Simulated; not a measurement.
**BiTeBr, settings compared**

Launch command:

```bash
dft run input.yaml --threads 1 --pin off --max-ram 2560MiB --backend cpu --events-out ev --progress --plain --runs-dir out
```

Input:

```yaml
crystal:
  lattice:
    - [4.212768, 0.0, 0.0]
    - [-2.106384, 3.648368, 0.0]
    - [0.0, 0.0, 6.625465]
  atoms:
    - { symbol: Te, position: [0.6667, 0.3333, 0.4227] }
    - { symbol: Br, position: [0.3333, 0.6667, 0.7214] }
    - { symbol: Bi, position: [0.0, 0.0, 0.0] }
  symmetry: { tolerance: 0.0003 }
kpoints:
  mp_grid: { grid: [5, 5, 3], shift: [0, 0, 0] }
magnetization:
  spin_polarized: false
scf:
  occupations: { method: fermi_dirac }
hamiltonian:
  pseudopotentials: { kind: paw }
  xc: pbe
basis:
  ecutwfc: 420
output:
  forces: true
  stress: true
  eigenvalues: true
  write_density: true
  write_potential: true
  elf: true
  volumetric_format: npy
```

Origin of the cell: a known structure type with other elements, at an estimated volume, so it need not be a known compound.

The smearing width isn't typed, so it takes its default of 0.1 eV.

Output of this run (shortened):

```
SCF iter   1: F=—  HF=-22158.824789 eV  Δρ=1.61e-3  dr2=3.78e-3
SCF iter   2: F=—  HF=-22158.823096 eV  Δρ=9.77e-4  dr2=1.49e-3
SCF iter   3: F=—  HF=-22158.823358 eV  Δρ=3.33e-4  dr2=2.35e-4
SCF iter   4: F=—  HF=-22158.823353 eV  Δρ=1.84e-4  dr2=8.58e-5
SCF iter   5: F=—  HF=-22158.823345 eV  Δρ=7.32e-5  dr2=9.59e-6
SCF iter   6: F=—  HF=-22158.823344 eV  Δρ=2.36e-5  dr2=1.29e-6
SCF iter   7: F=—  HF=-22158.823344 eV  Δρ=8.76e-6  dr2=2.31e-7
SCF iter   8: F=-22158.823344 eV  HF=-22158.823344 eV  Δρ=4.03e-6  dr2=3.04e-8
SCF 1 converged in 8 iterations: F = -22158.823344 eV  dr2 = 3.04e-8
SCF converged after 8 iterations
Free energy (F): -22158.823344 eV
Harris-Foulkes:  -22158.823344 eV  (|F-HF|=1.55e-8)
Internal energy: -22158.746991 eV  (E = F + TS)
E sigma→0 (E₀):  -22158.785167 eV
Entropy (-TS):   -0.076353 eV (-25.451 meV/atom)
Fermi energy:    7.634062 eV
--- Per-component energies (eV) ---
  E_band       = -423.622435
  E_kinetic    = 611.292905
  E_local      = -3144.246894  (includes V_loc(G=0)·N_el)
  E_nonlocal   = 320.947466
  E_hartree    = 1406.970409
  E_xc         = -537.307562
  E_vxc        = -348.212387  (∫ρ·V_xc dr)
  E_paw        = -17571.791536  (= ΣΔE_a)
  E_vpaw       = -677.341327  (= ΣTr[D̂ρ^β])
  E_aug_tail   = -0.000617  (compensation charges beyond the density's cutoff)
  E_ewald      = -3244.611162
  E_smearing   = -0.076353  (= −TS)
  Σ components = -22158.823344   (vs F -22158.823344, Δ=0.00e0)
--- Forces (eV/Å), atoms counted from 1 ---
  atom   1  Te     0.000000    -0.000000    -2.830554
  atom   2  Br     0.000000     0.000000     0.495882
  atom   3  Bi     0.000000     0.000000     2.334623
  max |Σ_I F_I| component: 4.79e-5 eV/Å
--- Stress (GPa, compression-positive) ---
        0.946456      -0.000000       0.000000
        0.000000       0.946456       0.000000
        0.000000       0.000000      -3.571258
  P = ⅓ Tr σ = -0.5594 GPa (-5.594 kbar)
```

The same input was run again with these changes:

1. `scf.occupations.method` fermi_dirac → tetrahedron_uncorrected; `hamiltonian.xc` pbe → revpbe
2. `scf.mixing.algorithm` default → anderson; `scf.mixing.beta` default → 0.9; `hamiltonian.dispersion` default → d4; `hamiltonian.xc` pbe → r2scan
3. `hamiltonian.pseudopotentials` { kind: paw } → { kind: nc, accuracy: standard }; `accuracy` default → high; `hamiltonian.xc` pbe → rpbe
4. `scf.eigensolver.kind` default → davidson

```json
{"run": "base", "end": "converged", "SCF iterations": "8", "P (GPa)": "-0.56", "max force component (eV/Å)": "2.831", "moment (μB)": "–", "ΔE(σ→0) (meV/atom)": "0"}
{"run": "1", "end": "converged", "SCF iterations": "8", "P (GPa)": "0.42", "max force component (eV/Å)": "3.113", "moment (μB)": "–", "ΔE(σ→0) (meV/atom)": "–"}
{"run": "2", "end": "converged", "SCF iterations": "8", "P (GPa)": "-1.69", "max force component (eV/Å)": "3.224", "moment (μB)": "–", "ΔE(σ→0) (meV/atom)": "–"}
{"run": "3", "end": "converged", "SCF iterations": "14", "P (GPa)": "-0.61", "max force component (eV/Å)": "2.901", "moment (μB)": "–", "ΔE(σ→0) (meV/atom)": "–"}
{"run": "4", "end": "converged", "SCF iterations": "7", "P (GPa)": "-0.56", "max force component (eV/Å)": "2.831", "moment (μB)": "–", "ΔE(σ→0) (meV/atom)": "0.00"}
```

Energies are compared only where functional, datasets, charge and starting cell are the same.

Caveats of the base run: no spin-orbit coupling, though heavy elements are present; the k mesh is coarse if the cell is a metal.

Run 1: forces of this functional can be a tenth off on datasets made under PBE.
Run 2: the cutoff lies below the datasets' advice.
Run 3: forces of this functional can be a tenth off on datasets made under PBE; the cutoff lies below the datasets' advice.

Time of the base run: 2.2 s on 1 thread of Intel(R) Xeon(R) Gold 6455B (Sapphire Rapids), on a shared host, peak memory 0.37 GiB, from the program's own first density.
